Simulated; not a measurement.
A generator proposed this cell of FeCo5Ge6.

```yaml
crystal:
  lattice:
    - [4.12577, 0.00000, 0.00000]
    - [0.00000, 5.00976, 0.00000]
    - [0.00000, 0.00000, 8.67716]
  atoms:
    - { symbol: Fe, position: [0.00000, 0.00000, 0.50000] }
    - { symbol: Co, position: [0.00000, 0.50000, 0.00000] }
    - { symbol: Co, position: [0.00000, 0.25000, 0.25000] }
    - { symbol: Co, position: [0.00000, 0.75000, 0.75000] }
    - { symbol: Co, position: [0.00000, 0.75000, 0.25000] }
    - { symbol: Co, position: [0.00000, 0.25000, 0.75000] }
    - { symbol: Ge, position: [0.00000, 0.00000, 0.00000] }
    - { symbol: Ge, position: [0.00000, 0.50000, 0.50000] }
    - { symbol: Ge, position: [0.50000, 0.00000, 0.33333] }
    - { symbol: Ge, position: [0.50000, 0.50000, 0.83333] }
    - { symbol: Ge, position: [0.50000, 0.50000, 0.16667] }
    - { symbol: Ge, position: [0.50000, 0.00000, 0.66667] }
```

Method: DFT PBE, scalar-relativistic, plane waves, PAW. Plane waves to 420 eV, a k mesh through Γ of 4×4×2 on the computed 12-atom cell and Gaussian smearing (0.10 eV); collinear spin from starting moments 4.0 3.0 3.0 3.0 3.0 3.0 0.0 0.0 0.0 0.0 0.0 0.0 μB.

The zero of energy is the elements' standard structures at the same level; no fitted shifts are applied.

Problem. How far from equilibrium is it?

Solution. The pressure is -8.2 GPa (the mean over three directions, positive in compression), the largest force is 0.14 eV/Å, and the energy is −0.14 eV/atom against the elements. The shortest distance is 2.50 Å.

Problem. How much does it gain on relaxing, and where does it end?

Solution. Relaxing gains under 0.1 eV/atom (the start's value is from the coarse mesh, so the gain is rough) in 13 ionic steps and ends at −0.18 eV/atom on the finer mesh. The symmetry stays Pmmm (No. 47). The volume per atom shrinks by 6.4 %, from 14.9 to 14.0 Å³. The shortest distance goes from 2.50 Å (Co–Ge, Fe–Co and Fe–Ge) to 2.42 Å (Co–Ge). Conventional cell: a = 3.898 Å, b = 4.989 Å, c = 8.632 Å. Around Fe lie 6 Ge at 2.43–2.49 Å and 4 Co at 2.48 Å; around Co on a site of symmetry mmm lie 6 Ge at 2.42–2.49 Å and 4 Co at 2.50 Å; Ge on a site of symmetry mmm is surrounded by 6 Co at 2.49–2.51 Å; 4 more sites not described.

The last run used collinear spin, a 10×8×6 mesh (in the run's order of axes) for its 12-atom cell and Gaussian smearing of 0.10 eV. Another magnetic order may lie lower. The relaxation can't lower the symmetry of the start. Symmetry constrained the relaxation, so the result can be a saddle point.

Wall times with 12 atoms in the input, where recorded: PBE single point, 65 s; PBE cell relaxation (2 runs), 4.8 to 26 min each. They ran on 4 threads of Intel Xeon at 2.5 GHz (Skylake/Cascade Lake). Launch command: `dft run input.yaml --threads 4 --pin off --max-ram 8192MiB --backend cpu --events-out ev --progress --plain --runs-dir out`. This isn't a like-for-like benchmark. The hosts were shared, and the program was a development build.
